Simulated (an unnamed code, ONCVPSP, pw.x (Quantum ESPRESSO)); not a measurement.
What a changed setting does to a pw.x run (bcc Pt)

Potential: optimised norm-conserving Vanderbilt (ONCV), ONCVPSP 4.0.1, PBEsol; core [Kr] 4d10 4f14, reference 5s2 5p6 5d9 6s1; waves: 5s+6s: rc 1.60 bohr, ncon 4, nbas 7, qcut 6.6 1/bohr, 2 projectors; 5p: rc 1.70 bohr, ncon 3, nbas 7, qcut 7.1 1/bohr, 1 projector; 5d: rc 1.45 bohr, ncon 3, nbas 7, qcut 6.8 1/bohr, local; f scattering state at 0.47 Ha: rc 1.85 bohr, ncon 3, nbas 7, qcut 5.5 1/bohr, 2 projectors, debl 1.9 Ha; local part: the d channel; core correction: Teter function, fcfact 2.5, rcfact 1.15.

The reference run (k-mesh 15³, cutoffs 60/240 Ry, Fermi–Dirac 0.01 Ry, mixing_beta 0.4, conv_thr 1e-9, no spin) gives -0.25 GPa at 15.303 Å³/atom, where all-electron LAPW gives -1.52 GPa. This run, with its own iteration cap, changes tot_charge to 3, a wrong or extreme entry chosen on purpose.

```
&control
  calculation='scf', prefix='x', pseudo_dir='./', outdir='./tmp', tstress=.true., disk_io='none'
/
&system
  ibrav=0, nat=1, ntyp=1, ecutwfc=60, ecutrho=240, nbnd=17,
  occupations='smearing', smearing='fd', degauss=0.01, tot_charge=3
/
&electrons
  conv_thr=1e-09, mixing_beta=0.4, electron_maxstep=70
/
ATOMIC_SPECIES
Pt 1.0 Pt.UPF
CELL_PARAMETERS angstrom
  -1.56400761 1.56400761 1.56400761
  1.56400761 -1.56400761 1.56400761
  1.56400761 1.56400761 -1.56400761
ATOMIC_POSITIONS crystal
Pt 0.0000 0.0000 0.0000
K_POINTS automatic
15 15 15 0 0 0
```

```bash
pw.x < Pt.scf.in > Pt.scf.out
```

Problem. How does the run end?

Solution. It converges in 8 iterations; the free energy moves by -62.77 eV/atom and the pressure by -918.73 GPa. The cell is charged against a uniform background, so energy and pressure depend on the zero of the potential and are not those of the crystal.

```
Message from routine setup:
     using ibrav=0 with symmetry is DISCOURAGED, use correct ibrav instead
     lattice parameter (alat)  =       5.1192  a.u.
     unit-cell volume          =     103.2698 (a.u.)^3
     number of electrons       =        15.00
     number of Kohn-Sham states=           17
     kinetic-energy cutoff     =      60.0000  Ry
     charge density cutoff     =     240.0000  Ry
     scf convergence threshold =      1.0E-09
     Exchange-correlation= PBESOL
     number of k points=   120  Fermi-Dirac smearing, width (Ry)=  0.0100
     iteration #  1     ecut=    60.00 Ry     beta= 0.40
     total energy              =    -251.46893411 Ry
     estimated scf accuracy    <       2.00268079 Ry
     iteration #  2     ecut=    60.00 Ry     beta= 0.40
     total energy              =    -251.72043975 Ry
     estimated scf accuracy    <       0.06253463 Ry
     iteration #  3     ecut=    60.00 Ry     beta= 0.40
     total energy              =    -251.73597632 Ry
     estimated scf accuracy    <       0.00256363 Ry
     iteration #  4     ecut=    60.00 Ry     beta= 0.40
     total energy              =    -251.73613141 Ry
     estimated scf accuracy    <       0.00012497 Ry
     iteration #  5     ecut=    60.00 Ry     beta= 0.40
     total energy              =    -251.73615464 Ry
     estimated scf accuracy    <       0.00000903 Ry
     iteration #  6     ecut=    60.00 Ry     beta= 0.40
     total energy              =    -251.73615580 Ry
     estimated scf accuracy    <       0.00000008 Ry
     iteration #  7     ecut=    60.00 Ry     beta= 0.40
     total energy              =    -251.73615583 Ry
     estimated scf accuracy    <          4.5E-09 Ry
     iteration #  8     ecut=    60.00 Ry     beta= 0.40
     the Fermi energy is    19.4321 ev
!    total energy              =    -251.73615583 Ry
     estimated scf accuracy    <          1.8E-11 Ry
     smearing contrib. (-TS)   =      -0.01271232 Ry
     The total energy is F=E-TS. E is the sum of the following terms:
     one-electron contribution =     -62.32201720 Ry
     hartree contribution      =      35.88672738 Ry
     xc contribution           =     -25.81373814 Ry
     ewald contribution        =    -199.47441555 Ry
     convergence has been achieved in   8 iterations
          total   stress  (Ry/bohr**3)                   (kbar)     P=    -9189.77
     Message from routine punch:
     Nothing written, as per user request (disk_io='none')
```

The run took about 12 s on one core of a shared host (Intel(R) Xeon(R) Platinum 8488C, 192 threads, 744 GiB, load 55).

Quantum ESPRESSO was version 7.5.
